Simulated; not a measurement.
The elements of this relaxed trial crystal are hidden behind letters.

```
lattice vectors (Å)
   3.4659    0.0000    0.0000
  -1.7330    3.0016    0.0000
   0.0000    0.0000   11.4145
fractional positions
X 0.6667 0.3333 0.8830
Z 0.6667 0.3333 0.3790
Z 0.3333 0.6667 0.1391
Z 0.3333 0.6667 0.6222
Q 0.6667 0.3333 0.1795
Q 0.6667 0.3333 0.6620
Q 0.3333 0.6667 0.3245
Q 0.3333 0.6667 0.8129
Q 0.0000 0.0000 0.0066
Q 0.0000 0.0000 0.4912
```

The calculation used DFT PBE, scalar-relativistic, plane waves, PAW. The final run on the 10-atom cell used 420 eV, a Γ-centred 6×6×2 mesh, 0.02 eV smearing and no spin polarisation.

```
Space group                               : P3m1 (No. 156)
Conventional cell                         : a = 3.466 Å, c = 11.414 Å
Volume per atom                           : 11.87 Å³
Density                                   : 4.47 g/cm³
Energy over the elements                  : −3.409 eV/atom
Gap on the 6×6×2 mesh of the 10-atom cell : 3.38 eV
```

Energies are uncorrected and count from the elements' standard states at the same level.

**Question.** X is a d-block element of period 5, Z is a d-block element of period 4 and Q is a p-block element of period 2. Which elements are they?

**Answer.** X = Y, Z = Sc, Q = O, so the formula is YSc3O6. Density times volume gives a mean mass of 4.47 × 11.87/1.6605 = 32.0 u per atom, and this set has 32.0 u. Around Y lie 3 O at 2.15 Å, 4 O at 2.45–2.52 Å, 1 O at 3.38 Å, 6 Y at 3.47 Å and 6 Sc at 3.54–3.59 Å; Sc on its first site is surrounded by 3 O at 2.10 Å and 4 O at 2.28–2.38 Å; O on its first site has 3 Sc at 2.05 Å, 1 Sc at 2.28 Å, 3 O at 2.60 Å and 3 O at 2.81 Å; 7 more sites not described. Other sets within the hints have nearly the same mass, so mass alone doesn't settle it; this one was computed.

Kohn–Sham gaps at this level usually fall short of measured ones. A later test with randomly moved atoms ended 4 meV/atom lower, in Cm at a loose tolerance, which is no clear verdict on its stability.

Wall-clock times with 10 atoms in the input, where recorded: PBE single point, 23 s; PBE cell relaxation (2 runs), 19 to 45 s each. They ran on 4 threads of Intel Xeon at 2.7 GHz. Launch command: `dft run input.yaml --threads 4 --pin off --max-ram 8192MiB --backend cpu --events-out ev --progress --plain --runs-dir out`. Each time covers all that its run computed. The hosts were shared, so the times are rough. The program was a development build.
